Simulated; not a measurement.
SnGeI₆ in 7 trial structures

SnGeI₆ was placed in 7 structures, borrowed from other compounds or built from prototypes, and relaxed with PBEsol and then r2SCAN+rVV10 in a PAW code, symmetry kept. Energies are static, from a final single point; gaps are the least over its mesh and special points. All cells are spin-unpolarised, without nuclear motion, and some may be hypothetical.

| start | ends in | volume (Å³/atom) | energy, r2SCAN+rVV10 (meV/atom) | gap, r2SCAN+rVV10 (eV) | shaken (PBEsol) |
| --- | --- | --- | --- | --- | --- |
| KCrF6 type (No. 148) | R-3 | 41.53 | 0 | 0.63 | returns (8 atoms) |
| MgTiF6 type (No. 148) | R-3 | 37.47 | 34 | 0.47 | returns (8 atoms) |
| LaYMg6 type (No. 38) | Amm2 | 37.69 | 98 | metal | falls 78 meV |
| TiAlNi6 type (No. 123) | P4/mmm | 33.41 | 612 | metal | falls 418 meV |
| MgZrF6 type (No. 225) | Fm-3m | 48.75 | 218 | metal | falls 122 meV |
| LaAlH6 type (No. 166) | R-3m | 52.73 | 51 | 0.45 | returns (8 atoms) |
| LiVF6 type (No. 225) | Fm-3m | 48.74 | 218 | metal | not tested |

Energies count from the lowest cell; the last column tells what a randomly displaced small cell does when relaxed without symmetry, which tests only the distortions that fit it.

Of the symmetric cells the lowest is the one started from KCrF6 type (No. 148), which ends in R-3 (No. 148), 34 meV an atom below the next (MgTiF6 type (No. 148)). Other structures, not tried here, could lie lower.

The start from MgZrF6 type (No. 225) relaxes into the same structure as LiVF6 type (No. 225). The cells shaken are PBEsol's, whose volumes can differ from those tabled by ten per cent. The falls are PBEsol's, in meV an atom on the shaken cell's own mesh; a cell that falls isn't a minimum, and its place in the table may change once it distorts.

The cells in order of energy (the first three):
- KCrF6 type (No. 148): R-3, 41.53 Å³ an atom. Sn has 6 I at 2.90 Å; Ge has 6 I at 2.95 Å; I has 1 Sn at 2.90 Å and 1 Ge at 2.95 Å.
- MgTiF6 type (No. 148): R-3, 37.47 Å³ an atom. Around Sn lie 6 I at 2.90 Å; around Ge lie 6 I at 2.99 Å; around I lie 1 Sn at 2.90 Å and 1 Ge at 2.99 Å.
- LaAlH6 type (No. 166): R-3m, 52.73 Å³ an atom. Sn has 6 I at 2.90 Å; Ge has 6 I at 2.93 Å; I has 1 Sn at 2.90 Å and 1 Ge at 2.93 Å.

The lowest symmetric cell:
```
CELL_PARAMETERS angstrom
6.37863 3.68270 2.35743
-6.37863 3.68270 2.35743
0.00000 -7.36541 2.35743
ATOMIC_POSITIONS crystal
Sn 0.00000 0.00000 0.00000
Ge 0.50000 0.50000 0.50000
I 0.42615 0.24650 0.06104
I 0.24650 0.06104 0.42615
I 0.93896 0.57385 0.75350
I 0.75350 0.93896 0.57385
I 0.57385 0.75350 0.93896
I 0.06104 0.42615 0.24650
```

No spin-orbit coupling is included; it can move band edges with weight on the heavy atoms by tenths of an eV.

For some runs the program warns that the potential is rough where the density is thin, which bears on the empty states there.

Wall-clock times with 8 atoms in the input: r2SCAN+rVV10 single point (7 runs), 20 to 76 s each; r2SCAN+rVV10 relaxation (7 runs), 52 s to 6.7 min each; PBEsol relaxation (13 runs), 17 s to 13 min each. They ran on 4 threads of various Arm Neoverse processors. Launch command: `dft run input.yaml --threads 4 --pin off --max-ram 4608MiB --backend cpu --events-out ev --progress --plain --runs-dir out`. Each time covers all that its run computed. The hosts were shared, so the times are rough. The program was a development build.
